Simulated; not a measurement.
BaO (NiAs type) was relaxed with 5 functionals in a PAW code, cell and atoms free, the symmetry of the start kept (meshes: PBE 12×12×4, r2SCAN 12×12×4, PBEsol 12×12×4, LDA 12×12×4, HSE06 6×6×2). The calculation is spin-unpolarised, and the structure need not be a phase that has been made.

The r2SCAN result:
```cif
data_structure
_symmetry_space_group_name_H-M 'P6_3/mmc'
_symmetry_Int_Tables_number 194
_cell_length_a 3.8111
_cell_length_b 3.8111
_cell_length_c 6.7273
_cell_angle_alpha 90.000
_cell_angle_beta 90.000
_cell_angle_gamma 120.000
_cell_volume 84.62
loop_
_atom_site_label
_atom_site_type_symbol
_atom_site_symmetry_multiplicity
_atom_site_Wyckoff_symbol
_atom_site_fract_x
_atom_site_fract_y
_atom_site_fract_z
_atom_site_occupancy
Ba1 Ba 2 a 0.00000 0.00000 0.00000 1
O1 O 2 c 0.33333 0.66667 0.25000 1
```

The symmetry is P6_3/mmc (No. 194, hexagonal); conventional cell a = 3.811 Å, c = 6.727 Å, 21.15 Å³ an atom. Ba has 6 O at 2.77 Å; O has 6 Ba at 2.77 Å.

Problem. What lattice does LDA give?

Solution. a = 3.732 Å, c = 6.569 Å; the volume differs by -6.3 % from r2SCAN's. Ba has 6 O at 2.71 Å; O has 6 Ba at 2.71 Å.

Problem. What lattice does PBEsol give?

Solution. a = 3.773 Å, c = 6.644 Å; the volume differs by -3.2 % from r2SCAN's. Around Ba lie 6 O at 2.74 Å; around O lie 6 Ba at 2.74 Å.

Problem. Held at the r2SCAN cell, what mean stress do LDA and PBE find, and does its sign point to their own minimum?

Solution. Yes. LDA -4.72 GPa, and its relaxed volume is -6.3 % from r2SCAN's; PBE +1.17 GPa, and its relaxed volume is +1.7 % from r2SCAN's. Compression counts positive, so a positive stress asks for a larger cell.

Wall times with 4 atoms in the input: LDA single point, 3.9 s; PBE band structure, 4.8 s; LDA relaxation, 15 s; PBE relaxation, 18 s; PBEsol relaxation, 21 s; r2SCAN relaxation, 32 s; HSE06 relaxation, 2.7 min. They ran on 2 threads (processor not recorded). The times give a sense of scale, and aren't a controlled comparison. The program was a development build.
